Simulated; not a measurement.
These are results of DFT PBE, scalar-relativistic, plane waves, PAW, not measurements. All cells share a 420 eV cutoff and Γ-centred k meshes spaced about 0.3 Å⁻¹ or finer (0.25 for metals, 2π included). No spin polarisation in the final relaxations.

These are static total energies at zero pressure. All come from trial cells, and lower structures may exist.

Question: These unrelaxed guesses for Lu3HfBe4 are each relaxed within their symmetry. Order them by the energy at which they end, lowest first.
A.

```cif
data_structure
_symmetry_space_group_name_H-M 'Pmmm'
_symmetry_Int_Tables_number 47
_cell_length_a 3.3191
_cell_length_b 4.7135
_cell_length_c 6.6754
_cell_angle_alpha 90.000
_cell_angle_beta 90.000
_cell_angle_gamma 90.000
_cell_volume 104.43
loop_
_atom_site_label
_atom_site_type_symbol
_atom_site_symmetry_multiplicity
_atom_site_Wyckoff_symbol
_atom_site_fract_x
_atom_site_fract_y
_atom_site_fract_z
_atom_site_occupancy
Lu1 Lu 2 t 0.50000 0.50000 0.25455 1
Lu2 Lu 1 c 0.00000 0.00000 0.50000 1
Hf1 Hf 1 a 0.00000 0.00000 0.00000 1
Be1 Be 1 g 0.00000 0.50000 0.50000 1
Be2 Be 2 s 0.50000 0.00000 0.76205 1
Be3 Be 1 e 0.00000 0.50000 0.00000 1
```

B.

```cif
data_structure
_symmetry_space_group_name_H-M 'R3m:H'
_symmetry_Int_Tables_number 160
_cell_length_a 6.9538
_cell_length_b 6.9538
_cell_length_c 9.3089
_cell_angle_alpha 90.000
_cell_angle_beta 90.000
_cell_angle_gamma 120.000
_cell_volume 389.83
loop_
_atom_site_label
_atom_site_type_symbol
_atom_site_symmetry_multiplicity
_atom_site_Wyckoff_symbol
_atom_site_fract_x
_atom_site_fract_y
_atom_site_fract_z
_atom_site_occupancy
Lu1 Lu 9 b 0.48186 0.51814 0.29435 1
Hf1 Hf 3 a 0.33333 0.66667 0.91610 1
Be1 Be 9 b 0.45093 0.54907 0.09353 1
Be2 Be 3 a 0.33333 0.66667 0.66251 1
```

C.

```cif
data_structure
_symmetry_space_group_name_H-M 'Im-3m'
_symmetry_Int_Tables_number 229
_cell_length_a 6.4564
_cell_length_b 6.4564
_cell_length_c 6.4564
_cell_angle_alpha 90.000
_cell_angle_beta 90.000
_cell_angle_gamma 90.000
_cell_volume 269.13
loop_
_atom_site_label
_atom_site_type_symbol
_atom_site_symmetry_multiplicity
_atom_site_Wyckoff_symbol
_atom_site_fract_x
_atom_site_fract_y
_atom_site_fract_z
_atom_site_occupancy
Lu1 Lu 6 b 0.50000 0.00000 0.00000 1
Hf1 Hf 2 a 0.00000 0.00000 0.00000 1
Be1 Be 8 c 0.25000 0.25000 0.25000 1
```

Answer: C (ends in Im-3m, 0 meV/atom), B (ends in R3m, 231 meV/atom), A (ends in Pmmm, 0.34 eV/atom). Even the lowest end lies +0.06 eV/atom against the elements.

These runs have no spin–orbit coupling, which can matter for Hf. Cells relaxed within their symmetry can be saddle points. Some types were kept out of the candidates beforehand, so the set may lack a known form.

Timing: 6 of the runs behind this (PBE cell relaxation; inputs of 8 atoms) needed 68 s to 13 min of wall time each (median 6.4 min), on one thread of Intel Xeon at 2.5 GHz (Skylake/Cascade Lake). Launch command: `dft run input.yaml --threads 1 --pin off --max-ram 2560MiB --backend cpu --events-out ev --progress --plain --runs-dir out`. The hosts were shared, and the program was a development build.
